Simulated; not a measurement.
Cu started on a Li site and Cu started on a Li site, 4.91 Å apart on the ideal sites in rocksalt LiF, 64 atoms, charge 0

All numbers come from an electronic-structure code (PAW, plane waves, no spin–orbit coupling) at the single k point (¼, ¼, ¼) without its symmetry partners. The atoms were relaxed with PBEsol in a fixed cell; other functionals are single points on those atoms unless said otherwise. The valence top and gap of the host come from its small cell on a dense mesh, with the band extrema sought between the mesh points, lined up by the mean potential, PBEsol gap 9.05 eV, HSE06 gap 11.54 eV.

Relaxed structure:

```
CELL_PARAMETERS angstrom
8.01519 0.00000 0.00000
0.00000 8.01519 0.00000
0.00000 0.00000 8.01519
ATOMIC_POSITIONS crystal
F 0.24806 0.98493 0.99966
F 0.24661 0.99824 0.49970
F 0.24642 0.51723 0.99984
F 0.23285 0.50370 0.49958
F 0.74994 0.99782 0.99979
F 0.75171 0.99971 0.49975
F 0.75160 0.50308 0.99972
F 0.76509 0.50119 0.49963
F 0.98354 0.24930 0.99969
F 0.99690 0.24782 0.49965
F 0.99656 0.75134 0.99986
F 0.99841 0.75295 0.49975
F 0.51556 0.24709 0.99994
F 0.50239 0.23432 0.49975
F 0.50181 0.75302 0.99960
F 0.49979 0.76619 0.49982
F 0.99958 0.00093 0.24877
F 0.99939 0.00074 0.75070
F 0.99950 0.50015 0.24674
F 0.99962 0.50029 0.75271
F 0.49873 0.00077 0.24699
F 0.49882 0.00081 0.75249
F 0.49864 0.50029 0.23343
F 0.49813 0.49926 0.76649
F 0.24999 0.25136 0.26611
F 0.24945 0.25080 0.73324
F 0.24958 0.75046 0.25254
F 0.24966 0.75035 0.74691
F 0.74898 0.25098 0.25246
F 0.74910 0.25095 0.74690
F 0.74870 0.75010 0.25100
F 0.74860 0.74982 0.74858
Li 0.99675 0.99798 0.99960
Li 0.99894 0.00012 0.49952
Li 0.99653 0.50350 0.99980
Li 0.99900 0.50210 0.49958
Li 0.50210 0.99798 0.99971
Li 0.49976 0.00044 0.49971
Li 0.50211 0.50455 0.99996
Li 0.24549 0.24715 0.49968
Li 0.24866 0.75106 0.99949
Li 0.24689 0.75339 0.49969
Li 0.74963 0.25033 0.00020
Li 0.75226 0.24808 0.49957
Li 0.74944 0.75098 0.99949
Li 0.75182 0.75354 0.49948
Li 0.24906 0.99767 0.25196
Li 0.24873 0.99828 0.74740
Li 0.24618 0.50365 0.25016
Li 0.24656 0.50375 0.74983
Li 0.74970 0.00012 0.24957
Li 0.75003 0.00064 0.74962
Li 0.75183 0.50094 0.24739
Li 0.75211 0.50112 0.75239
Li 0.99674 0.25018 0.25221
Li 0.99660 0.25046 0.74711
Li 0.99886 0.75102 0.24926
Li 0.99899 0.75086 0.74948
Li 0.50229 0.24726 0.24965
Li 0.50281 0.24770 0.74993
Li 0.49946 0.75301 0.24734
Li 0.49958 0.75413 0.75189
Cu 0.49913 0.49993 0.50045
Cu 0.24956 0.25170 0.99950
```

Chemical potentials μ are those of reference phases of the elements at zero temperature by the same functional (the usual solids, diamond for C, grey Sn, and the molecules H2, N2, O2, F2, Cl2, Br2 and S8).

```tsv
functional	E(defect) − E(host) − Σ nμ + q·E_VBM (eV)	monopole (eV)	alignment (eV)	formation energy at E_F = VBM (eV)	moment (μB)	wall time, shared host
PBEsol	10.19	0.00	0.00	10.19	0 (no spin)	18 s on 7 threads of Neoverse-V2 (relaxation)
HSE06	9.29	0.00	0.00	9.29	0 (no spin)	100 s on 7 threads of Neoverse-V2
```

HSE06 one-electron levels near the gap (the ten most localised at most), from the host's valence top:

```tsv
level (eV)	spin	filling	atoms sharing it	element of the atom with most weight
4.46	both	2.00	2.3	Cu
4.48	both	2.00	2.3	Cu
4.49	both	2.00	2.3	Cu
4.49	both	2.00	2.3	Cu
4.49	both	2.00	2.3	Cu
4.50	both	2.00	2.3	Cu
5.09	both	2.00	2.5	Cu
5.10	both	2.00	2.5	Cu
5.11	both	2.00	2.0	Cu
5.11	both	2.00	2.0	Cu
```

All elements are taken at their own reference at once; growth conditions shift these energies, within the limits that competing phases set.

The runs had no spin; a d shell or close levels can favour a state with a moment.

One k point and a cell of this size can leave errors of several tenths of an eV in such numbers.
